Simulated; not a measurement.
The calculation used DFT PBE, scalar-relativistic, plane waves, PAW. Settings: cutoff 420 eV, Γ-centred meshes spaced at most about 0.3 Å⁻¹, and about 0.25 Å⁻¹ or finer for metals (2π included), Gaussian smearing. No spin polarisation.

These are static total energies at zero pressure.

Compare these two cells of TiW2N3, each relaxed at this level.

A.

Space group P-62m (No. 189). a = 4.974 Å, b = 4.974 Å, c = 2.814 Å, α = 90.00°, β = 90.00°, γ = 120.00°
| atom | site | symmetry | x | y | z |
| --- | --- | --- | --- | --- | --- |
| Ti | 1b | -62m | 0.0000 | 0.0000 | 0.5000 |
| W | 2d | -6.. | 0.6667 | 0.3333 | 0.5000 |
| N | 3f | m2m | 0.6676 | 0.0000 | 0.0000 |

B.

Space group P-3m1 (No. 164). a = 2.961 Å, b = 2.961 Å, c = 7.915 Å, α = 90.00°, β = 90.00°, γ = 120.00°
```tsv
atom	site	symmetry	x	y	z
Ti	1a	-3m.	0.0000	0.0000	0.0000
W	2d	3m.	0.3333	0.6667	0.6835
N	2d	3m.	0.6667	0.3333	0.8475
N	1b	-3m.	0.0000	0.0000	0.5000
```

Question: Which would you expect to be lower, and how large is the difference?

Answer: A is lower, by 270 meV/atom. A has Ti and W ordered on tungsten carbide sites, space group P-62m (No. 189), 10.1 Å³/atom and no gap on its mesh; B has Ti and W ordered on rock salt sites, space group P-3m1 (No. 164), 10.0 Å³/atom and no gap. In A, Ti is surrounded by 6 N at 2.17 Å, 2 Ti at 2.81 Å and 6 W at 2.87 Å; around W lie 6 N at 2.18 Å, 5 W at 2.81–2.87 Å and 3 Ti at 2.87 Å; N has 2 Ti at 2.17 Å and 4 W at 2.18 Å. In B, Ti is surrounded by 6 N at 2.09 Å, 6 Ti at 2.96 Å and 6 W at 3.03 Å; W is surrounded by 6 N at 2.15–2.24 Å, 6 W at 2.96 Å and 3 Ti at 3.03 Å; N on a site of symmetry 3m is surrounded by 3 Ti at 2.09 Å and 3 W at 2.15 Å; 1 more site not described. Both come from invented guesses.

Spin–orbit coupling, which can matter for W, is left out. Cells relaxed within their symmetry can be saddle points.
